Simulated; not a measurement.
Theory: DFT PBE, scalar-relativistic, plane waves, PAW. Settings: cutoff 420 eV, Γ-centred meshes spaced at most about 0.3 Å⁻¹ (2π included), Gaussian smearing. No spin polarisation.

Temperature and zero-point effects are left out.

Two forms of Li₄BrF₃ were relaxed alike.

1.

```
Li Br F
1.0
     5.45021    0.00000    0.00000
     0.00000    5.45021    0.00000
     0.00000    0.00000    4.03447
Li Br F
4 1 3
Direct
  0.76000 0.76000 0.00000
  0.24000 0.24000 0.00000
  0.76000 0.24000 0.00000
  0.24000 0.76000 0.00000
  0.50000 0.50000 0.50000
  0.00000 0.50000 0.00000
  0.50000 0.00000 0.00000
  0.00000 0.00000 0.00000
```

2.

```
Li Br F
1.0
     6.78814    0.00000    0.00000
     0.00000    5.87074    0.00000
     0.00000    0.00000    5.34944
Li Br F
8 2 6
Direct
  0.29240 0.63254 0.84649
  0.70760 0.63254 0.84649
  0.00000 0.25445 0.85003
  0.00000 0.85891 0.48146
  0.20760 0.36746 0.34649
  0.79240 0.36746 0.34649
  0.50000 0.74555 0.35003
  0.50000 0.14109 0.98146
  0.00000 0.84876 0.99586
  0.50000 0.15124 0.49586
  0.25071 0.65262 0.49791
  0.74929 0.65262 0.49791
  0.00000 0.21086 0.49885
  0.24929 0.34738 0.99791
  0.75071 0.34738 0.99791
  0.50000 0.78914 0.99885
```

Question: Which would you expect to be lower, and how large is the difference?

Answer: Cell 2 is lower, by 37 meV/atom. Cell 1 has space group P4/mmm (No. 123), 15.0 Å³/atom and a gap of 5.35 eV on its mesh; cell 2 has space group Pmn2_1 (No. 31), 13.3 Å³/atom and a gap of 5.78 eV. Counting Br or F atoms around Li (for each partner element, those within 1.25 times its shortest distance or 1.15 times the sum of covalent radii, where it is the nearest in units of that sum or under 1.3; a slash parts the counts of unlike sites), cell 1 has Li 5 and cell 2 has Li 4/5. The denser one is the lower, and pressure would at first widen the difference. Both come from invented guesses.

Kohn–Sham gaps at this level usually fall short of measured ones. Cells relaxed within their symmetry can be saddle points.
